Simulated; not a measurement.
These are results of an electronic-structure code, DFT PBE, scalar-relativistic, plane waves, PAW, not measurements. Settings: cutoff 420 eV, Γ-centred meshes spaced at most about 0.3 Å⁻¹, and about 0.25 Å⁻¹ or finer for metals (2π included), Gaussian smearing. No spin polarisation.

These are static total energies at zero pressure.

Question: Which of these relaxed structures of Ge3Te2Pt is the lowest in energy?
A.

```cif
data_structure
_symmetry_space_group_name_H-M 'P6_3/mmc'
_symmetry_Int_Tables_number 194
_cell_length_a 6.7370
_cell_length_b 6.7370
_cell_length_c 10.2353
_cell_angle_alpha 90.000
_cell_angle_beta 90.000
_cell_angle_gamma 120.000
_cell_volume 402.32
loop_
_atom_site_label
_atom_site_type_symbol
_atom_site_symmetry_multiplicity
_atom_site_Wyckoff_symbol
_atom_site_fract_x
_atom_site_fract_y
_atom_site_fract_z
_atom_site_occupancy
Ge1 Ge 6 h 0.73456 0.86728 0.75000 1
Te1 Te 2 c 0.66667 0.33333 0.75000 1
Te2 Te 2 a 0.00000 0.00000 0.50000 1
Pt1 Pt 2 d 0.33333 0.66667 0.75000 1
```

B.

```cif
data_structure
_symmetry_space_group_name_H-M 'P6/mmm'
_symmetry_Int_Tables_number 191
_cell_length_a 5.3427
_cell_length_b 5.3427
_cell_length_c 5.8473
_cell_angle_alpha 90.000
_cell_angle_beta 90.000
_cell_angle_gamma 120.000
_cell_volume 144.55
loop_
_atom_site_label
_atom_site_type_symbol
_atom_site_symmetry_multiplicity
_atom_site_Wyckoff_symbol
_atom_site_fract_x
_atom_site_fract_y
_atom_site_fract_z
_atom_site_occupancy
Ge1 Ge 3 g 0.50000 0.00000 0.50000 1
Te1 Te 2 c 0.33333 0.66667 0.00000 1
Pt1 Pt 1 a 0.00000 0.00000 0.00000 1
```

Answer: A. The other, B, lies 180 meV/atom higher. Forms: A P6_3/mmc; B P6/mmm. Counting Ge or Te atoms around Pt (for each partner element, those within 1.25 times its shortest distance or 1.15 times the sum of covalent radii, where it is the nearest in units of that sum or under 1.3): A has Pt 3; B has Pt 6. Both come from invented guesses. The lowest form computed isn't among them: it has space group P4/mmm (No. 123), 22.9 Å³/atom and lies 250 meV/atom below the best shown. Even the lowest of the cells shown lies +0.36 eV/atom against the elements.

Weakly bound directions are ill-defined at this level, which has no dispersion term (P6/mmm), and this can change margins and order among such cells. These runs have no spin–orbit coupling, which can matter for Pt and Te. Cells relaxed within their symmetry can be saddle points. Some candidate types were left out of the draw beforehand, so a known form may be missing.
